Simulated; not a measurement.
Theory: DFT PBE, scalar-relativistic, plane waves, PAW. Settings: cutoff 420 eV, Γ-centred meshes spaced at most about 0.3 Å⁻¹, and about 0.25 Å⁻¹ or finer for metals (2π included), Gaussian smearing. No spin polarisation.

Each guess is relaxed in cell and atoms at zero pressure, on a coarse mesh first where it starts far from rest and then on a converged one. The steps can't lower the symmetry of the start, but it can rise. Energies are static (0 K, no zero-point motion).

Two unrelaxed guesses for SnTe₃As:

A.

```yaml
crystal:
  lattice:
    - [5.62104, 0.00000, 0.00000]
    - [0.00000, 5.62104, 0.00000]
    - [0.00000, 0.00000, 5.62104]
  atoms:
    - { symbol: Sn, position: [0.00000, 0.00000, 0.00000] }
    - { symbol: Te, position: [0.50000, 0.00000, 0.00000] }
    - { symbol: Te, position: [0.00000, 0.50000, 0.00000] }
    - { symbol: Te, position: [0.00000, 0.00000, 0.50000] }
    - { symbol: As, position: [0.50000, 0.50000, 0.50000] }
```

B.

```yaml
crystal:
  lattice:
    - [5.33622, 0.00000, 0.00000]
    - [0.00000, 5.33622, 0.00000]
    - [0.00000, 0.00000, 5.33622]
  atoms:
    - { symbol: Sn, position: [0.00000, 0.00000, 0.00000] }
    - { symbol: Te, position: [0.00000, 0.50000, 0.50000] }
    - { symbol: Te, position: [0.50000, 0.00000, 0.50000] }
    - { symbol: Te, position: [0.50000, 0.50000, 0.00000] }
    - { symbol: As, position: [0.50000, 0.50000, 0.50000] }
```

**Question.** Do they relax into the same structure? If not, which is lower?

**Answer.** No. B ends lower, by 0.50 eV/atom. A: Pm-3m at 35.5 Å³/atom → Pm-3m (antiperovskite type) at 36.0 Å³/atom; B: Pm-3m at 30.4 Å³/atom → Pm-3m (antiperovskite type) at 32.7 Å³/atom. Counting Sn or Te atoms around As (for each partner element, those within 1.25 times its shortest distance or 1.15 times the sum of covalent radii, where it is the nearest in units of that sum or under 1.3; the shortest distance is added where it is long for a bond), the end of A has As 12 from 4.0 Å and the end of B has As 6. End of A. Conventional cell: a = 5.647 Å. Around Sn lie 6 Te at 2.82 Å; Te is surrounded by 2 Sn at 2.82 Å, 4 As at 3.99 Å and 8 Te at 3.99 Å; As has 12 Te at 3.99 Å (long contacts). End of B. Conventional cell: a = 5.467 Å. Around Sn lie 12 Te at 3.87 Å; around Te lie 2 As at 2.73 Å, 4 Sn at 3.87 Å and 8 Te at 3.87 Å; As has 6 Te at 2.73 Å.

Ends held by symmetry can be saddle points. Neither end is the lowest form computed: that has space group P4mm (No. 99) and lies 202 meV/atom below the better end. Even the lowest of the cells shown lies +0.32 eV/atom against the elements. Spin–orbit coupling, which can matter for Te, is left out. In Pm-3m at 32.7 Å³/atom, Pm-3m at 36.0 Å³/atom an odd number of electrons in the primitive cell allows no gap without spin; a larger cell or a magnetic state could open one. Some candidate types were left out of the draw beforehand, so a known form may be missing.
